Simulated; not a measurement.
# Co: one candidate structure

Aim: relax Co from this start, simple cubic type (Pm-3m, No. 221), and see where it ends.

Computed with an electronic-structure code (DFT r2SCAN, scalar-relativistic, plane waves, PAW, unless a step's input says otherwise).

## (1) The starting structure

The structure is cubic, space group Pm-3m (No. 221). Conventional cell: a = 2.247 Å, b = 2.247 Å, c = 2.247 Å, α = 90.00°, β = 90.00°, γ = 90.00°. Co (site symmetry m-3m) has 6 Co at 2.25 Å as nearest neighbours.

Coordinates:

```
CELL_PARAMETERS angstrom
2.24744 0.00000 0.00000
0.00000 2.24744 0.00000
0.00000 0.00000 2.24744
ATOMIC_POSITIONS crystal
Co 0.00000 0.00000 0.00000
```

This is candidate A: simple cubic type (Pm-3m, No. 221).

## (2) A first look at the start (candidate A)

File input.yaml:

```yaml
crystal:
  lattice:
    - [2.2474364083, 0.0, 0.0]
    - [0.0, 2.2474364083, 0.0]
    - [0.0, 0.0, 2.2474364083]
  atoms:
    - { symbol: Co, position: [0.0, 0.0, 0.0], spin: 3.0 }
basis:
  ecutwfc: 500
kpoints:
  mp_grid: { grid: [8, 8, 8] }
hamiltonian:
  xc: r2scan
scf:
  occupations: { method: gaussian, width: 0.1 }
  lower_state_search: "off"
output:
  forces: true
  stress: true
  eigenvalues: true
  populations: true
magnetization:
  spin_polarized: true
```

Output (excerpt; [...] marks lines left out):

```text
Warning: RAYON_NUM_THREADS=1 ignored (pool sized by the plan → 1); use --threads N
[...]
Pseudopotentials: kind: paw
Pseudopotential: Co, paw, valence charge 17, recommended cutoff 500 eV (meta_gga), Co.paw
Functional definition: r2SCAN
[...]
Crystal: 1 atoms, lattice volume = 11.352 Å³
Basis set: ecut = 500 eV, 257 PW (Γ), exchange–correlation on 72×72×72 points (64 copies of the dense FFT grid, shifted against one another)
Bands: 14, of which v1, the nominal top of the filled ones, is band 9 counted from 1 (8 counted from 0)
Symmetry: 48 space group operations
Space group: Pm-3m (ITA 221), of the structure as read, at distance tolerance 2.2e-5 Å
Magnetic group: BNS 221.92 (UNI 1594), of the structure as read, at distance tolerance 2.2e-5 Å
k-points: 35 of 512
[...]
Starting moments: Σ|m| = 3 μB on 1 of 1 site
[...]
SCF iter   1: F=-5130.664077 eV  HF=-5130.281955 eV  |F-HF|=3.82e-1  |Δ(HF+E_count)|=         —  Δρ=8.35e-2 (↑7.56e-2 ↓8.35e-2)  dr2=2.19e-2  dr2_τ=1.89e-2  dr2_m=6.41e-1  M=2.086 μB ∫|m|=2.152 μB  β_m=0.98  ethr=1.28e-4  ⟨swp⟩=1.0  Hψ=6976  notcnv=0
[...]
spin-set hold released at iteration 1 (the charge has settled, or the pull on large starting moments outlasts its swing): the magnetisation degrees of freedom join the quasi-Newton model from the next iteration; the mixer history was flushed
[...]
SCF iter  11: F=-5130.729284 eV  HF=-5130.729284 eV  |F-HF|=1.96e-8  |Δ(HF+E_count)|=   8.88e-8  Δρ=5.25e-6 (↑5.25e-6 ↓4.52e-6)  dr2=2.41e-9  dr2_τ=3.49e-10  dr2_m=1.44e-10  M=2.039 μB ∫|m|=2.151 μB  ethr=4.21e-11  ⟨swp⟩=4.4  Hψ=3443  notcnv=0
[...]
this state was not tested for a lower state beside it, because the mixer in use, unlike msr1, does not test its closes by its own steps (another_mixer; see scf.mixing.algorithm and scf.lower_state_search)
SCF converged after 11 iterations
Magnetization: 2.0386 μB (9.5193 up, 7.4807 down)
Absolute magnetization: 2.1513 μB (∫|ρ↑−ρ↓|, with the PAW one-centre terms)
Spin contamination: 0.0362 ħ² per cell (⟨S²⟩ above its minimum at these occupations)
Per-site moments (μB) at R_I (Å): [(2.068990877012595, 0.92706751842375)]
Free energy (F): -5130.729284 eV
[...]
E sigma→0 (E₀):  -5130.728145 eV
Entropy (-TS):   -0.002278 eV (-2.278 meV/atom)
Fermi energy:    18.134772 eV
[...]
--- Forces (eV/Å), atoms counted from 1 ---
  atom   1  Co    -0.00000000    -0.00000000    -0.00000000
[...]
--- Stress (GPa, compression-positive) ---
       20.891407       0.000000       0.000000
        0.000000      20.891407       0.000000
        0.000000       0.000000      20.891407
  P = ⅓ Tr σ = 20.8914 GPa (208.914 kbar)
--- Band table (eV; the first three rows and the last of 70) ---
  k-point 0 ↑: bands = ["-82.7219", "-44.2751", "-44.2751", "-44.2751", "8.5333", "12.4503", "12.4503", "16.1454", "16.1454", "16.1454", "38.8072", "38.8072", "38.8072", "42.9357"]
[...]
--- Löwdin populations: 1 site ---
  site symbol       q [e]    m [muB]
     0     Co     16.7618     2.0839
  spilling = 0.014010 (of n_electrons = 17.000000)
```

It took 3.3 s on 1 thread of an Arm CPU, shared host; peak memory 0.27 GiB.

Site by site:

| atom | moment in the atom's sphere (μB) | Löwdin electrons |
| --- | --- | --- |
| Co1 | 2.07 | 16.76 |

The Löwdin counts miss 0.24 of the 17 electrons, which the atomic orbitals do not span, so they are no charges.

Read-out: pressure 20.9 GPa, largest force 0.00 eV/Å, gap on this mesh none (metal). Stress or forces are large, so a loose relaxation on a coarse mesh comes first.

## (3) Rough relaxation on the coarse mesh (candidate A)

Edit input.yaml of step 2 so:

```diff
@@ -6,3 +6,3 @@
   atoms:
-    - { symbol: Co, position: [0.0, 0.0, 0.0], spin: 3.0 }
+    - { symbol: Co, position: [0.0, 0.0, 0.0], spin: 2.28 }
 basis:
@@ -23 +23,6 @@
   spin_polarized: true
+relax:
+  adjacent_minimum: "off"
+  f_tol: 0.04
+  max_steps: 70
+  cell: { stress_tol: 0.4 }
```

Output:

```text
Warning: RAYON_NUM_THREADS=1 ignored (pool sized by the plan → 1); use --threads N
Engine: dft, aarch64-unknown-linux-gnu
Pseudopotentials: kind: paw
Pseudopotential: Co, paw, valence charge 17, recommended cutoff 500 eV (meta_gga), Co.paw
Functional definition: r2SCAN
  parameter k0 = 0.174
  parameter k1 = 0.065
  parameter a1 = 4.9479
  exchange = r2scan_x(k0 = k0, k1 = k1, a1 = a1)
  correlation = r2scan_c
Crystal: 1 atoms, lattice volume = 11.352 Å³
Basis set: ecut = 500 eV, 257 PW (Γ), exchange–correlation on 72×72×72 points (64 copies of the dense FFT grid, shifted against one another)
Bands: 14, of which v1, the nominal top of the filled ones, is band 9 counted from 1 (8 counted from 0)
Symmetry: 48 space group operations
Space group: Pm-3m (ITA 221), of the structure as read, at distance tolerance 2.2e-5 Å
Magnetic group: BNS 221.92 (UNI 1594), of the structure as read, at distance tolerance 2.2e-5 Å
k-points: 35 of 512
Non-local potential: Co, projectors of the file, l = 0: 3, l = 1: 2, l = 2: 3, l = 3: 1
PAW form: soft (Blöchl's): semilocal exchange-correlation on the pseudo side does not see the compensation charge
PAW frozen core: Co, regenerated for the run's functional (the file was generated under x = pbe(κ = 0.804, μ = 0.2195149727645171), c = pbe(β = 0.06672455060314922))
PAW one-centre angular grid: Co, 590 points (default); XC on 160 Gauss nodes
Initial density: superposition of atomic densities (chi_scale 0.1, normalization cell)
Starting moments: Σ|m| = 2.28 μB on 1 of 1 site
Initial wavefunctions: pseudopotential atomic-orbital guess
Functional: x = r2scan, c = r2scan; τ floored in thin density (d = 2e-4 eV/Å³)
iter 1 solved again at ethr=2.65e-4 eV; its pass at ethr=3.10e-3 eV (dr2=4.50e-2 eV) is discarded
SCF iter   1: F=-5130.636262 eV  HF=-5130.323742 eV  |F-HF|=3.13e-1  |Δ(HF+E_count)|=         —  Δρ=3.57e-2 (↑3.16e-2 ↓3.57e-2)  dr2=4.50e-2  dr2_τ=5.81e-2  dr2_m=9.36e-2  M=1.994 μB ∫|m|=2.003 μB  β_m=0.30  ethr=2.65e-4  ⟨swp⟩=1.0  Hψ=6972  notcnv=0
preconditioner: auto → none  [metal: Δε(μ)=0.019 eV  Ē_g=16.930 eV  σ=0.100 eV  W_gap=0.11  n_scr=6 (ndim 8)  ℏωp=33.1 eV  f_vac=0.000  D(μ)=1.22/eV (n_scr^D=18)  sad-step TF]
SCF iter   2: F=-5130.681527 eV  HF=-5130.525645 eV  |F-HF|=1.56e-1  |Δ(HF+E_count)|=   2.02e-1  Δρ=2.91e-2 (↑2.26e-2 ↓2.91e-2)  dr2=2.42e-2  dr2_τ=3.18e-3  dr2_m=5.55e-2  M=1.994 μB ∫|m|=2.017 μB  β_m=0.30  ethr=2.65e-4  ⟨swp⟩=2.4  Hψ=2059  notcnv=0  κ⁻¹=1.0e0(r=1)
SCF iter   3: F=-5130.704288 eV  HF=-5130.623828 eV  |F-HF|=8.05e-2  |Δ(HF+E_count)|=   9.82e-2  Δρ=2.38e-2 (↑1.70e-2 ↓2.38e-2)  dr2=3.46e-3  dr2_τ=1.96e-3  dr2_m=4.21e-2  M=2.021 μB ∫|m|=2.056 μB  β_m=1.00  ethr=1.43e-4  ⟨swp⟩=2.0  Hψ=2227  notcnv=0  defer=9  κ⁻¹=1.6e-2(r=2)
SCF iter   4: F=-5130.718914 eV  HF=-5130.682205 eV  |F-HF|=3.67e-2  |Δ(HF+E_count)|=   5.84e-2  Δρ=8.56e-3 (↑8.56e-3 ↓3.86e-3)  dr2=3.22e-3  dr2_τ=8.46e-5  dr2_m=3.07e-3  M=2.003 μB ∫|m|=2.086 μB  β_m=1.00  ethr=2.04e-5  ⟨swp⟩=2.1  Hψ=2302  notcnv=0  defer=20  κ⁻¹=3.6e-3(r=3)
SCF iter   5: F=-5130.725100 eV  HF=-5130.699736 eV  |F-HF|=2.54e-2  |Δ(HF+E_count)|=   1.75e-2  Δρ=5.39e-3 (↑3.34e-3 ↓5.39e-3)  dr2=4.21e-4  dr2_τ=4.59e-5  dr2_m=1.92e-3  M=2.020 μB ∫|m|=2.117 μB  β_m=1.00  ethr=1.89e-5  ⟨swp⟩=2.1  Hψ=2146  notcnv=0  defer=20  κ⁻¹=4.2e-4(r=4)
SCF iter   6: F=-5130.726204 eV  HF=-5130.709981 eV  |F-HF|=1.62e-2  |Δ(HF+E_count)|=   1.02e-2  Δρ=3.53e-3 (↑9.14e-4 ↓3.53e-3)  dr2=1.01e-3  dr2_τ=1.64e-5  dr2_m=3.11e-4  M=2.030 μB ∫|m|=2.130 μB  β_m=1.00  ethr=2.47e-6  ⟨swp⟩=2.2  Hψ=1784  notcnv=0  defer=20  κ⁻¹=1.5e-5(r=5)
SCF iter   7: F=-5130.727845 eV  HF=-5130.718140 eV  |F-HF|=9.70e-3  |Δ(HF+E_count)|=   8.16e-3  Δρ=2.91e-3 (↑1.26e-3 ↓2.91e-3)  dr2=1.08e-3  dr2_τ=1.61e-5  dr2_m=8.51e-5  M=2.034 μB ∫|m|=2.137 μB  β_m=1.20  ethr=2.47e-6  ⟨swp⟩=2.0  Hψ=1946  notcnv=0  defer=20
Mixer restart at iter 7: flushing history
spin-set hold released at iteration 7 (site moments contracting): the magnetisation degrees of freedom join the quasi-Newton model from the next iteration; the mixer history was flushed
SCF iter   8: F=-5130.728582 eV  HF=-5130.722751 eV  |F-HF|=5.83e-3  |Δ(HF+E_count)|=   4.61e-3  Δρ=9.91e-4 (↑6.21e-4 ↓9.91e-4)  dr2=9.08e-5  dr2_τ=5.39e-6  dr2_m=9.77e-6  M=2.035 μB ∫|m|=2.140 μB  β_m=1.20  ethr=2.47e-6  ⟨swp⟩=2.2  Hψ=1742  notcnv=0  defer=20  κ⁻¹=1.0e0(r=1)
SCF iter   9: F=-5130.728929 eV  HF=-5130.726337 eV  |F-HF|=2.59e-3  |Δ(HF+E_count)|=   3.59e-3  Δρ=1.02e-3 (↑4.93e-4 ↓1.02e-3)  dr2=9.03e-5  dr2_τ=9.05e-7  dr2_m=1.47e-5  M=2.037 μB ∫|m|=2.144 μB  β_m=1.20  ethr=5.34e-7  ⟨swp⟩=2.0  Hψ=1495  notcnv=0  defer=20  κ⁻¹=8.6e-3(r=2)
SCF iter  10: F=-5130.729215 eV  HF=-5130.728865 eV  |F-HF|=3.50e-4  |Δ(HF+E_count)|=   2.53e-3  Δρ=4.58e-4 (↑3.45e-4 ↓4.58e-4)  dr2=1.48e-5  dr2_τ=4.07e-7  dr2_m=4.72e-7  M=2.038 μB ∫|m|=2.148 μB  β_m=1.20  ethr=5.31e-7  ⟨swp⟩=2.0  Hψ=1505  notcnv=0  defer=20  κ⁻¹=1.0e-2(r=3)
SCF iter  11: F=-5130.729281 eV  HF=-5130.729197 eV  |F-HF|=8.44e-5  |Δ(HF+E_count)|=   3.32e-4  Δρ=2.64e-4 (↑1.88e-4 ↓2.64e-4)  dr2=6.02e-6  dr2_τ=8.19e-8  dr2_m=3.85e-7  M=2.039 μB ∫|m|=2.152 μB  β_m=1.20  ethr=8.70e-8  ⟨swp⟩=2.2  Hψ=1563  notcnv=0  defer=20  κ⁻¹=2.8e-3(r=4)
SCF iter  12: F=-5130.729268 eV  HF=-5130.729049 eV  |F-HF|=2.18e-4  |Δ(HF+E_count)|=   1.47e-4  Δρ=1.92e-4 (↑9.04e-5 ↓1.92e-4)  dr2=5.17e-6  dr2_τ=5.41e-8  dr2_m=4.85e-7  M=2.039 μB ∫|m|=2.153 μB  β_m=1.20  ethr=3.54e-8  ⟨swp⟩=2.0  Hψ=1506  notcnv=0  defer=20  κ⁻¹=2.2e-4(r=5)
SCF iter  13: F=-5130.729284 eV  HF=-5130.729282 eV  |F-HF|=1.33e-6  |Δ(HF+E_count)|=   2.33e-4  Δρ=1.48e-5 (↑1.35e-5 ↓1.48e-5)  dr2=4.93e-9  dr2_τ=3.45e-9  dr2_m=1.82e-8  M=2.039 μB ∫|m|=2.151 μB  β_m=1.20  ethr=5.88e-10  ⟨swp⟩=6.5  Hψ=5694  notcnv=0  κ⁻¹=3.9e-5(r=6)
SCF iter  14: F=-5130.729284 eV  HF=-5130.729283 eV  |F-HF|=7.96e-7  |Δ(HF+E_count)|=   6.22e-7  Δρ=2.26e-5 (↑7.11e-6 ↓2.26e-5)  dr2=2.29e-8  dr2_τ=3.94e-10  dr2_m=1.94e-8  M=2.039 μB ∫|m|=2.151 μB  β_m=1.20  ethr=2.90e-11  ⟨swp⟩=4.4  Hψ=3276  notcnv=0  κ⁻¹=8.7e-6(r=7)
SCF iter  15: F=-5130.729284 eV  HF=-5130.729284 eV  |F-HF|=1.97e-7  |Δ(HF+E_count)|=   6.38e-7  Δρ=4.37e-6 (↑2.34e-6 ↓4.37e-6)  dr2=2.34e-9  dr2_τ=7.96e-11  dr2_m=2.62e-10  M=2.039 μB ∫|m|=2.151 μB  β_m=1.20  ethr=2.90e-11  ⟨swp⟩=4.8  Hψ=3709  notcnv=0  κ⁻¹=3.8e-7(r=8)
SCF iter  16: F=-5130.729284 eV  HF=-5130.729284 eV  |F-HF|=2.20e-9  |Δ(HF+E_count)|=   2.13e-7  Δρ=2.45e-6 (↑9.28e-7 ↓2.45e-6)  dr2=3.51e-10  dr2_τ=4.37e-12  dr2_m=2.04e-10  M=2.039 μB ∫|m|=2.151 μB  ethr=1.38e-11  ⟨swp⟩=4.3  Hψ=3075  notcnv=0
SCF 1 converged in 16 iterations: F = -5130.729284 eV  dr2 = 3.51e-10
relax step   1: F+E_penalty+E_count = -5130.72928390 eV  Δ(F+E_penalty+E_count) = +0.000e0 eV  max|allowed force component| = 0.000e0 eV/Å  Δτ_max = 0.0000 Å  P = +20.891 GPa  Ω = 11.352 Å³  (16 SCF iters, dr2 threshold 1.00e-7 eV, accepted)
[... 17 lines left out ...]
relax step   2: F+E_penalty+E_count = -5130.78322098 eV  Δ(F+E_penalty+E_count) = -5.394e-2 eV  max|allowed force component| = 0.000e0 eV/Å  Δτ_max = 0.0000 Å  P = +8.971 GPa  Ω = 11.949 Å³  energy of the carried Pulay correction = -6.741e-4 eV  (9 SCF iters, dr2 threshold 1.00e-7 eV, accepted)
[... 12 lines left out ...]
relax step   3: F+E_penalty+E_count = -5130.79799734 eV  Δ(F+E_penalty+E_count) = -1.478e-2 eV  max|allowed force component| = 0.000e0 eV/Å  Δτ_max = 0.0000 Å  P = +1.269 GPa  Ω = 12.441 Å³  energy of the carried Pulay correction = -1.204e-3 eV  (8 SCF iters, dr2 threshold 1.00e-7 eV, accepted)
[... 10 lines left out ...]
relax step   4: F+E_penalty+E_count = -5130.79826346 eV  Δ(F+E_penalty+E_count) = -2.661e-4 eV  max|allowed force component| = 0.000e0 eV/Å  Δτ_max = 0.0000 Å  P = +0.001 GPa  Ω = 12.533 Å³  energy of the carried Pulay correction = -1.301e-3 eV  (6 SCF iters, dr2 threshold 1.00e-7 eV, accepted)
[... 11 lines left out ...]
relax step   5: F+E_penalty+E_count = -5130.79990444 eV  Δ(F+E_penalty+E_count) = -1.641e-3 eV  max|allowed force component| = 0.000e0 eV/Å  Δτ_max = 0.0000 Å  P = +0.081 GPa  Ω = 12.533 Å³  stress off target by 8.08e-2 GPa  SCF on the basis re-selected at this cell (its energy is not comparable with the rows above)  (7 SCF iters)
basis re-selected at this cell: Δ(F+E_penalty+E_count) = -1.641e-3 eV, ΔP = +0.080 GPa vs the last step (what re-selecting the basis moved, of the pressure what is left beyond the Pulay correction that the steps carried, after the strain that the cell walked since its last selection, with what the two solves' SCF thresholds leave and, on support functions, any second-order correction that the steps lacked; it is no measure of the basis error at this ecutwfc). This SCF's stress stands 8.08e-2 GPa from its target on what of the cell is left free (relax.cell.stress_tol is 4.00e-1 GPa) and its largest allowed force component is 0.00e0 eV/Å (relax.f_tol is 4.00e-2 eV/Å): within both
SCF converged after 7 iterations
Stability not checked: this state was not tested for a lower state beside it, because the mixer in use, unlike msr1, does not test its closes by its own steps (another_mixer; see scf.mixing.algorithm and scf.lower_state_search)
Magnetization: 2.0391 μB (9.5195 up, 7.4805 down)
Absolute magnetization: 2.1899 μB (∫|ρ↑−ρ↓|, with the PAW one-centre terms)
Spin contamination: 0.0450 ħ² per cell (⟨S²⟩ above its minimum at these occupations)
Per-site moments (μB) at R_I (Å): [(2.0970984439262517, 0.9581644549069487)]
Free energy (F): -5130.799904 eV
Harris-Foulkes:  -5130.799904 eV  (|F-HF|=4.02e-10)
Internal energy: -5130.797045 eV  (E = F + TS)
E sigma→0 (E₀):  -5130.798475 eV
Entropy (-TS):   -0.002859 eV (-2.859 meV/atom)
Fermi energy:    16.127000 eV
--- Per-component energies (eV) ---
  E_band       = -319.114350
  E_kinetic    = 453.233394
  E_local      = -3131.077482  (includes V_loc(G=0)·N_el)
  E_nonlocal   = 459.463958
  E_hartree    = 1312.369415
  E_xc         = -156.493161
  E_vxc        = -228.290526  (∫ρ·V_xc dr)
  E_paw        = -1526.390891  (= ΣΔE_a)
  E_vpaw       = -511.851740  (= ΣTr[D̂ρ^β])
  E_aug_tail   = 0.000036  (compensation charges beyond the density's cutoff)
  E_vtau       = 14.669686  (kinetic-family band-sum trace: ∫τ·v_τ [+ j·A + Jᵃ·Aᵃ] dr)
  E_ewald      = -2541.607107
  E_core_change = -0.295206  (= ΣΔE_core)
  E_smearing   = -0.002859  (= −TS)
  E_closure    = 0.000000  (closes the sum)
  Σ components = -5130.799904   (vs F -5130.799904, Δ=0.00e0)
--- Forces (eV/Å), atoms counted from 1 ---
  atom   1  Co    -0.00000000    -0.00000000     0.00000000
  max |Σ_I F_I| component: 3.29e-32 eV/Å
--- Stress (GPa, compression-positive) ---
        0.080818       0.000000      -0.000000
        0.000000       0.080818      -0.000000
       -0.000000      -0.000000       0.080818
  P = ⅓ Tr σ = 0.0808 GPa (0.808 kbar)
--- Band table (eV; the first three rows and the last of 70) ---
  k-point 0 ↑: bands = ["-84.7136", "-46.3372", "-46.3372", "-46.3372", "7.0804", "10.8274", "10.8274", "13.9098", "13.9098", "13.9098", "35.4906", "35.4906", "35.4906", "39.3370"]
  k-point 1 ↑: bands = ["-84.7075", "-46.3872", "-46.3330", "-46.3330", "7.5598", "10.8926", "11.0690", "13.7335", "13.7335", "13.9241", "31.2769", "36.1257", "36.1257", "39.4139"]
  k-point 2 ↑: bands = ["-84.6927", "-46.5072", "-46.3229", "-46.3229", "8.8452", "11.0531", "11.7781", "13.3269", "13.3269", "13.9590", "26.0084", "37.9110", "37.9110", "39.6430"]
  k-point 34 ↓: bands = ["-81.2788", "-43.3623", "-43.3623", "-43.3623", "13.5743", "13.5743", "13.5743", "17.6737", "17.6737", "28.4522", "28.4522", "28.4522", "29.1897", "33.7396"]
--- Relaxed structure (4 steps of the walk, 4 accepted, 1 SCFs on fresh bases) ---
  F+E_penalty+E_count = -5130.79990444 eV   max|allowed force component| = 0.000e0 eV/Å   (the final SCF, on the basis selected at the relaxed cell)
  cell:  # Å, volume = 12.5328 Å³
    - [2.322822920986542, -1.099385009921047e-33, -1.1234591342258874e-34]
    - [-1.2277803395468629e-33, 2.322822920986542, -2.567906592516314e-34]
    - [1.4444474582904269e-34, -2.567906592516314e-34, 2.322822920986542]
  atoms:
    - { symbol: Co, position: [0.0, 0.0, 0.0] }
--- Löwdin populations: 1 site ---
  site symbol       q [e]    m [muB]
     0     Co     16.7522     2.0978
  spilling = 0.014574 (of n_electrons = 17.000000)
```

Run time: 13 s. Hardware: 1 thread of an Arm CPU, shared host; peak memory 0.29 GiB.

The steps of the relaxation:

```csv
step,E - E(step 1) (eV/cell),largest force component (eV/Å),pressure (GPa),volume (Å³)
1,0.0000,0.0000,20.89,11.35
2,-0.0539,0.0000,8.97,11.95
3,-0.0687,0.0000,1.27,12.44
4,-0.0690,0.0000,0.00,12.53
5,-0.0706,0.0000,0.08,12.53
```

Step 1 is the start. Step 5 repeats the geometry before it on a plane-wave basis chosen anew for that cell, so its energy need not be comparable with the rows above.

|  | before | after | change |
| --- | --- | --- | --- |
| a (Å) | 2.247 | 2.323 | +3.4 % |
| b (Å) | 2.247 | 2.323 | +3.4 % |
| c (Å) | 2.247 | 2.323 | +3.4 % |
| volume (Å³/atom) | 11.35 | 12.53 | +10.4 % |
| shortest distance (Å) | 2.247 | 2.323 | +3.4 % |
| space group (0.01 Å) | Pm-3m | Pm-3m | same |

The run keeps the 48 symmetry operations of the start, so it could not have lowered the symmetry.

By site:

| atom | moment in the atom's sphere (μB) | Löwdin electrons |
| --- | --- | --- |
| Co1 | 2.10 | 16.75 |

The Löwdin counts miss 0.25 of the 17 electrons, which the atomic orbitals do not span, so they are no charges.

## (4) Relaxing cell and atoms (candidate A)

File input.yaml:

```yaml
crystal:
  lattice:
    - [2.322822921, 0.0, 0.0]
    - [0.0, 2.322822921, 0.0]
    - [0.0, 0.0, 2.322822921]
  atoms:
    - { symbol: Co, position: [0.0, 0.0, 0.0], spin: 2.31 }
basis:
  ecutwfc: 500
kpoints:
  mp_grid: { grid: [24, 24, 24] }
hamiltonian:
  xc: r2scan
scf:
  occupations: { method: gaussian, width: 0.1 }
output:
  forces: true
  stress: true
  eigenvalues: true
  populations: true
magnetization:
  spin_polarized: true
relax:
  adjacent_minimum: "off"
  f_tol: 0.01
  max_steps: 80
  cell: { stress_tol: 0.05 }
```

Output (excerpt; [...] marks lines left out):

```text
Warning: RAYON_NUM_THREADS=1 ignored (pool sized by the plan → 1); use --threads N
[...]
Pseudopotentials: kind: paw
Pseudopotential: Co, paw, valence charge 17, recommended cutoff 500 eV (meta_gga), Co.paw
Functional definition: r2SCAN
[...]
Crystal: 1 atoms, lattice volume = 12.533 Å³
Basis set: ecut = 500 eV, 305 PW (Γ), exchange–correlation on 72×72×72 points (64 copies of the dense FFT grid, shifted against one another)
Bands: 14, of which v1, the nominal top of the filled ones, is band 9 counted from 1 (8 counted from 0)
Symmetry: 48 space group operations
Space group: Pm-3m (ITA 221), of the structure as read, at distance tolerance 2.3e-5 Å
Magnetic group: BNS 221.92 (UNI 1594), of the structure as read, at distance tolerance 2.3e-5 Å
k-points: 455 of 13824
[...]
Starting moments: Σ|m| = 2.31 μB on 1 of 1 site
[...]
        0.008877      -0.000000       0.000000
        0.000000       0.008877      -0.000000
        0.000000      -0.000000       0.008877
  P = ⅓ Tr σ = 0.0089 GPa (0.089 kbar)
--- Band table (eV; the first three rows and the last of 910) ---
  k-point 0 ↑: bands = ["-84.7941", "-46.4209", "-46.4209", "-46.4209", "7.0107", "10.7836", "10.7836", "13.7992", "13.7992", "13.7992", "35.3389", "35.3389", "35.3389", "39.1826"]
[...]
--- Relaxed structure (3 steps of the walk, 3 accepted, 1 SCFs on fresh bases) ---
  F+E_penalty+E_count = -5130.78535695 eV   max|allowed force component| = 0.000e0 eV/Å   (the final SCF, on the basis selected at the relaxed cell)
  cell:  # Å, volume = 12.5913 Å³
    - [2.326429994333738, 0.0, -2.407412430484045e-35]
    - [-1.604941620322697e-35, 2.326429994333738, 6.018531076210112e-36]
    - [8.024708101613482e-36, 6.018531076210112e-36, 2.326429994333738]
  atoms:
    - { symbol: Co, position: [0.0, 0.0, 0.0] }
--- Löwdin populations: 1 site ---
  site symbol       q [e]    m [muB]
     0     Co     16.7468     2.0869
  spilling = 0.014894 (of n_electrons = 17.000000)
```

It took 2 min on 1 thread of an Arm CPU, shared host; peak memory 0.49 GiB.

Relaxation path:

| step | E - E(step 1) (eV/cell) | largest force component (eV/Å) | pressure (GPa) | volume (Å³) |
| --- | --- | --- | --- | --- |
| 1 | 0.0000 | 0.0000 | 0.74 | 12.53 |
| 2 | -0.0001 | 0.0000 | 0.36 | 12.56 |
| 3 | -0.0001 | 0.0000 | 0.00 | 12.59 |
| 4 | -0.0001 | 0.0000 | 0.01 | 12.59 |

Step 1 is the start. Step 4 repeats the geometry before it on a plane-wave basis chosen anew for that cell, so its energy need not be comparable with the rows above.

|  | before | after | change |
| --- | --- | --- | --- |
| a (Å) | 2.323 | 2.326 | +0.2 % |
| b (Å) | 2.323 | 2.326 | +0.2 % |
| c (Å) | 2.323 | 2.326 | +0.2 % |
| volume (Å³/atom) | 12.53 | 12.59 | +0.5 % |
| shortest distance (Å) | 2.323 | 2.326 | +0.2 % |
| space group (0.01 Å) | Pm-3m | Pm-3m | same |

Forces and stress were held to the start's 48 operations: a distortion of lower symmetry was not tested.

Site by site:

| atom | moment in the atom's sphere (μB) | Löwdin electrons |
| --- | --- | --- |
| Co1 | 2.09 | 16.75 |

The Löwdin counts miss 0.25 of the 17 electrons, which the atomic orbitals do not span, so they are no charges.

## (5) Results

Rows marked E are candidates relaxed earlier by the same steps.

```
candidate                               start  space group at the end  atoms  volume (Å³/atom)  energy above the lowest (meV/atom)  gap on the mesh (eV)  largest moment (μB)
       E1  alpha-mercury type (R-3m, No. 166)                   Fm-3m      1             10.83                                 0.0                  0.00                 1.95
        A  simple cubic type (Pm-3m, No. 221)                   Pm-3m      1             12.59                               774.1                  0.00                 2.09
```

**Reading.** E1 (Fm-3m) is lowest, 774 meV/atom under A. Other structures, not tried here, may lie lower. Other magnetic orders or occupations could lie lower; they were not searched in full.
